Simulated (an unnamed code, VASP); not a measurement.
## Fe: VASP beside the unnamed code

INCAR

```
SYSTEM = Fe
ALGO = Normal ; EDIFF = 1E-6
ENCUT = 520 ; GGA = RP
ISIF = 2 ; ISMEAR = -1
LASPH = .TRUE. ; LCHARG = .FALSE.
LREAL = .FALSE. ; LWAVE = .FALSE.
NBANDS = 10 ; NELM = 60
PREC = Accurate ; SIGMA = 0.1
```

File KPOINTS:

```
k-points
0
G
  17 17 17
  0 0 0
```

The input POSCAR:

```
Fe
1.0
    0.0000000000      1.7607488052      1.7607488052
    1.7607488052      0.0000000000      1.7607488052
    1.7607488052      1.7607488052      0.0000000000
Fe
1
Direct
    0.0000000000      0.0000000000      0.0000000000
```

Input for the unnamed code:

```yaml
crystal:
  lattice:
    - [0.0, 1.7607488052, 1.7607488052]
    - [1.7607488052, 0.0, 1.7607488052]
    - [1.7607488052, 1.7607488052, 0.0]
  atoms:
    - { symbol: Fe, position: [0.0, 0.0, 0.0] }
hamiltonian:
  xc: rpbe
  pseudopotentials:
    kind: paw
    paw:
      Fe: "pseudopotentials/Fe.paw"
basis:
  ecutwfc: 420
  fft_grid_basis: typed
kpoints:
  mp_grid: { grid: [17, 17, 17], shift: [0, 0, 0] }
magnetization:
  spin_polarized: false
scf:
  occupations: { method: fermi_dirac, width: 0.1 }
  lower_state_search: "off"
output:
  stress: true
```

Alike in both runs: task single point; functional RPBE; k mesh 17 × 17 × 17; occupations fermi-dirac, width 0.1 eV; no spin polarisation.

|  | VASP | unnamed code |
| --- | --- | --- |
| version | VASP 6.6.1 | unnamed code |
| potentials or method | VASP PAW PBE potentials, release 64 (Fe) | plane waves (420 eV) with PAW, scalar-relativistic |
| plane-wave cutoff (eV) | 520 | 420 |
| valence electrons in the cell | 8 | 16 |

|  | VASP | unnamed code | unnamed code less VASP |
| --- | --- | --- | --- |
| pressure (GPa) | -9.7 | -9.4 | +0.32 |

The two sets of potentials don't hold the same shells in valence.

Caveats: the PAW data sets were made with another functional, which shifts forces and pressure a little (VASP); the run has no spin polarisation. Spin polarisation is off, so any magnetic state and its effect on volume and gap are missing.

Time and hardware:

- unnamed code: 0.93 s of wall time on 2 threads of an Arm Neoverse V1.

Each time is that of a single run on a host shared with other jobs, which can slow it. A time includes anything else that the run computed. The unnamed code was a development build.
